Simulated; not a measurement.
The calculation used an electronic-structure code, DFT PBE, scalar-relativistic, plane waves, PAW. All cells share a 420 eV cutoff and Γ-centred k meshes spaced at most about 0.3 Å⁻¹ (about 0.25 or finer for metals, 2π included). No spin polarisation.

All energies are static (0 K, no zero-point motion).

Two relaxed structures of GaAs₂:

A. Space group R-3m (No. 166), trigonal, a = 4.027 Å, c = 32.450 Å. Ga is surrounded by 3 As at 2.43 Å and 1 As at 2.63 Å; around As on its first site lie 3 As at 2.59 Å and 1 Ga at 2.63 Å; around As on its second site lie 3 Ga at 2.43 Å.

B. Space group I4_122 (No. 98), tetragonal, a = 7.812 Å, c = 4.816 Å. Ga has 4 As at 2.69 Å; As is surrounded by 2 As at 2.50 Å and 2 Ga at 2.69 Å.

Question: Which form is favoured at zero pressure, and by what margin per atom?

Answer: B is lower, by 17 meV/atom. A has space group R-3m (No. 166), 25.3 Å³/atom and no gap on its mesh; B has space group I4_122 (No. 98), 24.5 Å³/atom and no gap. A holds As–As nets (shortest 2.59 Å); B holds As–As chains (shortest 2.50 Å). Both come from invented guesses. The lowest form computed isn't among them: it has space group P-3m1 (No. 164), 25.5 Å³/atom and lies 17 meV/atom below the best shown.

The k mesh leaves some 4 meV/atom of noise in the energy of each metallic cell. Weakly bound directions are ill-defined at this level, which has no dispersion term (R-3m), and this can change margins and order among such cells. Cells relaxed within their symmetry can be saddle points. Some candidate types were left out of the draw beforehand, so a known form may be missing.
